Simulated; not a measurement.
Method: DFT PBE, scalar-relativistic, plane waves, PAW. Settings: cutoff 420 eV, Γ-centred meshes spaced at most about 0.3 Å⁻¹, and about 0.25 Å⁻¹ or finer for metals (2π included), Gaussian smearing. Spin is collinear.

All energies are static (0 K, no zero-point motion).

Problem. Order these relaxed structures of SrAlO₄ by energy, lowest first, with the energy over the lowest of them.
A. (parallel moments up to 0.4 μB) Space group P4/mmm (No. 123), tetragonal, a = 3.591 Å, c = 5.910 Å. Sr has 8 O at 2.65 Å; Al is surrounded by 4 O at 1.80 Å and 2 O at 2.21 Å; O on a site of symmetry 4mm has 1 O at 1.49 Å, 1 Al at 2.21 Å and 4 Sr at 2.65 Å; around O on a site of symmetry mmm lie 2 Al at 1.80 Å.
B. (parallel moments up to 0.2 μB) Space group P2/m (No. 10), monoclinic, a = 4.632 Å, b = 3.151 Å, c = 4.937 Å, β = 93.1°. Sr has 8 O at 2.51–2.73 Å; Al has 6 O at 1.92–1.97 Å; around O on its first site lie 1 O at 1.42 Å, 1 Al at 1.92 Å and 2 Sr at 2.51 Å; O on its second site is surrounded by 2 Al at 1.97 Å, 1 O at 2.36 Å, 2 Sr at 2.59–2.73 Å, 3 O at 2.62–2.67 Å and 2 O at 2.83 Å.
C. (parallel moments up to 0.7 μB) Space group P4/mmm (No. 123), tetragonal, a = 3.643 Å, c = 5.917 Å. Around Sr lie 8 O at 2.77 Å; Al has 6 O at 1.82–1.93 Å; O on a site of symmetry 4mm has 1 Al at 1.93 Å, 1 O at 2.06 Å, 4 O at 2.65 Å and 4 Sr at 2.77 Å; around O on a site of symmetry mmm lie 2 Al at 1.82 Å.

Solution. B (0 meV/atom), A (39 meV/atom), C (220 meV/atom). Counting O atoms around Al and Sr (those within 1.25 times the shortest such distance or 1.15 times the sum of covalent radii, 1.27 where that leaves under three; a plus sign parts nearer from farther groups): B has Sr 8, Al 6; A has Sr 8, Al 4+2; C has Sr 8, Al 6. B holds O–O pairs (shortest 1.42 Å, as in peroxide); A holds O–O pairs (shortest 1.49 Å, as in peroxide) (bonds between like non-metal atoms; other contacts aren't counted). All come from invented guesses. The lowest form computed isn't among them: it has space group P2/c (No. 13), 14.3 Å³/atom and lies 67 meV/atom below the best shown.

The magnetic state reached may not be the lowest. Cells relaxed within their symmetry can be saddle points. Some types were kept out of the candidates beforehand, so the set may lack a known form.
